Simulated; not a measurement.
An input:

```yaml
crystal:
  lattice:
    - [-1.4531094921, 1.4531094921, 1.4531094921]
    - [1.4531094921, -1.4531094921, 1.4531094921]
    - [1.4531094921, 1.4531094921, -1.4531094921]
  atoms:
    - { symbol: Fe, position: [0.0, 0.0, 0.0], spin: 2.208 }
hamiltonian:
  xc: pbe
  pseudopotentials:
    kind: paw
    paw:
      Fe: "pseudopotentials/Fe.paw"
basis:
  ecutwfc: 420
  fft_grid_basis: typed
kpoints:
  mp_grid: { grid: [25, 25, 25], shift: [0, 0, 0] }
magnetization:
  spin_polarized: true
scf:
  occupations: { method: fermi_dirac, width: 0.05 }
output:
  stress: true
```

Output

```
Engine: dft, x86_64-unknown-linux-gnu
Pseudopotentials: kind: paw
Pseudopotential: Fe, paw, valence charge 16, recommended cutoff 420 eV (normal) 
Functional definition: PBE
  parameter kappa = 0.804
  parameter beta = 0.06672455060314922
  exchange = pbe_x(kappa = kappa, mu = beta*pi^2/3)
  correlation = pbe_c(beta = beta)
Crystal: 1 atoms, lattice volume = 12.273 Å³
Basis set: ecut = 420 eV, 225 PW (Γ)
Bands: 14, of which v1, the nominal top of the filled ones, is band 8 counted from 1 (7 counted from 0)
Symmetry: 48 space group operations
Space group: Im-3m (ITA 229), of the structure as read, at distance tolerance 2.3e-5 Å
Magnetic group: BNS 229.140 (UNI 1642), of the structure as read, at distance tolerance 2.3e-5 Å
k-points: 455 of 15625
Non-local potential: Fe, projectors of the file, l = 0: 3, l = 1: 2, l = 2: 3, l = 3: 1
PAW form: soft (Blöchl's): semilocal exchange-correlation on the pseudo side does not see the compensation charge
PAW one-centre angular grid: Fe, 590 points (default); XC on 64 Gauss nodes
Initial density: superposition of atomic densities (chi_scale 0.1, normalization cell)
Starting moments: Σ|m| = 2.208 μB on 1 of 1 site
Initial wavefunctions: pseudopotential atomic-orbital guess
Functional: x = pbe(κ = 0.804, μ = 0.2195149727645171), c = pbe(β = 0.06672455060314922)
SCF iter   1: F=—  HF=-4480.490405 eV  |F-HF|=—  |Δ(HF+E_count)|=         —  Δρ=9.63e-2 (↑3.84e-2 ↓9.63e-2)  dr2=1.36e0  dr2_m=1.42e-1  M=2.162 μB ∫|m|=2.204 μB  β_m=0.30  ethr=3.10e-3  ⟨swp⟩=4.6  Hψ=60510  notcnv=0
Mixer restart at iter 1: flushing history
SCF iter   2: F=—  HF=-4479.962304 eV  |F-HF|=—  |Δ(HF+E_count)|=   5.28e-1  Δρ=7.74e-2 (↑7.74e-2 ↓5.10e-2)  dr2=5.76e-2  dr2_m=4.55e-1  M=2.431 μB ∫|m|=2.512 μB  β_m=0.31  ethr=3.10e-3  ⟨swp⟩=3.0  Hψ=31170  notcnv=0  defer=859
SCF iter   3: F=—  HF=-4480.142866 eV  |F-HF|=—  |Δ(HF+E_count)|=   1.81e-1  Δρ=3.91e-2 (↑3.91e-2 ↓3.59e-2)  dr2=3.49e-3  dr2_m=1.55e-1  M=2.341 μB ∫|m|=2.431 μB  β_m=0.55  ethr=3.60e-4  ⟨swp⟩=2.9  Hψ=25446  notcnv=0  defer=884
SCF iter   4: F=—  HF=-4480.419029 eV  |F-HF|=—  |Δ(HF+E_count)|=   2.76e-1  Δρ=1.74e-2 (↑1.74e-2 ↓6.37e-3)  dr2=1.54e-2  dr2_m=1.47e-2  M=2.330 μB ∫|m|=2.453 μB  β_m=0.76  ethr=2.18e-5  ⟨swp⟩=2.5  Hψ=26943  notcnv=0  defer=904
SCF iter   5: F=—  HF=-4480.451614 eV  |F-HF|=—  |Δ(HF+E_count)|=   3.26e-2  Δρ=5.63e-3 (↑5.63e-3 ↓1.79e-3)  dr2=4.49e-3  dr2_m=4.64e-4  M=2.320 μB ∫|m|=2.456 μB  β_m=0.78  ethr=2.18e-5  ⟨swp⟩=2.4  Hψ=25015  notcnv=0  defer=955
SCF iter   6: F=—  HF=-4480.450580 eV  |F-HF|=—  |Δ(HF+E_count)|=   1.03e-3  Δρ=2.17e-4 (↑2.17e-4 ↓1.80e-4)  dr2=7.92e-7  dr2_m=4.14e-6  M=2.306 μB ∫|m|=2.444 μB  β_m=0.89  ethr=2.18e-5  ⟨swp⟩=2.4  Hψ=20465  notcnv=0  defer=956
SCF iter   7: F=—  HF=-4480.450588 eV  |F-HF|=—  |Δ(HF+E_count)|=   8.19e-6  Δρ=1.84e-4 (↑1.76e-4 ↓1.84e-4)  dr2=1.30e-8  dr2_m=3.62e-6  M=2.306 μB ∫|m|=2.445 μB  β_m=0.95  ethr=4.95e-9  ⟨swp⟩=2.2  Hψ=21015  notcnv=0  defer=956
SCF iter   8: F=—  HF=-4480.450588 eV  |F-HF|=—  |Δ(HF+E_count)|=   4.91e-8  Δρ=7.42e-5 (↑4.98e-5 ↓7.42e-5)  dr2=8.01e-8  dr2_m=4.27e-7  M=2.306 μB ∫|m|=2.446 μB  β_m=0.97  ethr=8.10e-11  ⟨swp⟩=2.6  Hψ=20572  notcnv=0  defer=956
SCF iter   9: F=—  HF=-4480.450588 eV  |F-HF|=—  |Δ(HF+E_count)|=   4.66e-8  Δρ=2.03e-5 (↑2.03e-5 ↓6.82e-6)  dr2=2.48e-8  dr2_m=1.86e-8  M=2.307 μB ∫|m|=2.446 μB  β_m=0.99  ethr=8.10e-11  ⟨swp⟩=2.0  Hψ=20144  notcnv=0  defer=956
SCF iter  10: F=-4480.450588 eV  HF=-4480.450588 eV  |F-HF|=4.19e-9  |Δ(HF+E_count)|=   1.60e-9  Δρ=5.02e-6 (↑5.02e-6 ↓2.77e-6)  dr2=5.11e-9  dr2_m=2.38e-10  M=2.307 μB ∫|m|=2.446 μB  ethr=8.10e-11  ⟨swp⟩=2.0  Hψ=36786  notcnv=0
SCF 1 converged in 10 iterations: F = -4480.450588 eV  dr2 = 5.11e-9
SCF converged after 10 iterations
Magnetization: 2.3066 μB (9.1533 up, 6.8467 down)
Absolute magnetization: 2.4459 μB (∫|ρ↑−ρ↓|, with the PAW one-centre terms)
Spin contamination: 0.0455 ħ² per cell (⟨S²⟩ above its minimum at these occupations)
Per-site moments (μB) at R_I (Å): [(2.3676902758188496, 1.038204531077095)]
Free energy (F): -4480.450588 eV
Harris-Foulkes:  -4480.450588 eV  (|F-HF|=4.19e-9)
Internal energy: -4480.441752 eV  (E = F + TS)
E sigma→0 (E₀):  -4480.446170 eV
Entropy (-TS):   -0.008837 eV (-8.837 meV/atom)
Fermi energy:    16.803221 eV
--- Per-component energies (eV) ---
  E_band       = -236.283800
  E_kinetic    = 348.259945
  E_local      = -2158.960811  (includes V_loc(G=0)·N_el)
  E_nonlocal   = 219.566691
  E_hartree    = 902.566197
  E_xc         = -117.053518
  E_vxc        = -150.667138  (∫ρ·V_xc dr)
  E_paw        = -1366.780852  (= ΣΔE_a)
  E_vpaw       = -299.611235  (= ΣTr[D̂ρ^β])
  E_aug_tail   = 0.000695  (compensation charges beyond the density's cutoff)
  E_ewald      = -2308.040098
  E_smearing   = -0.008837  (= −TS)
  E_closure    = 0.000000  (closes the sum)
  Σ components = -4480.450588   (vs F -4480.450588, Δ=0.00e0)
--- Stress (GPa, compression-positive) ---
      -12.089070       0.000000      -0.000000
        0.000000     -12.089070       0.000000
        0.000000       0.000000     -12.089070
  P = ⅓ Tr σ = -12.0891 GPa (-120.891 kbar)
```

Run time: the PBE equation of state behind this took 22 s of wall time on one thread (processor not recorded). The program was a development build.
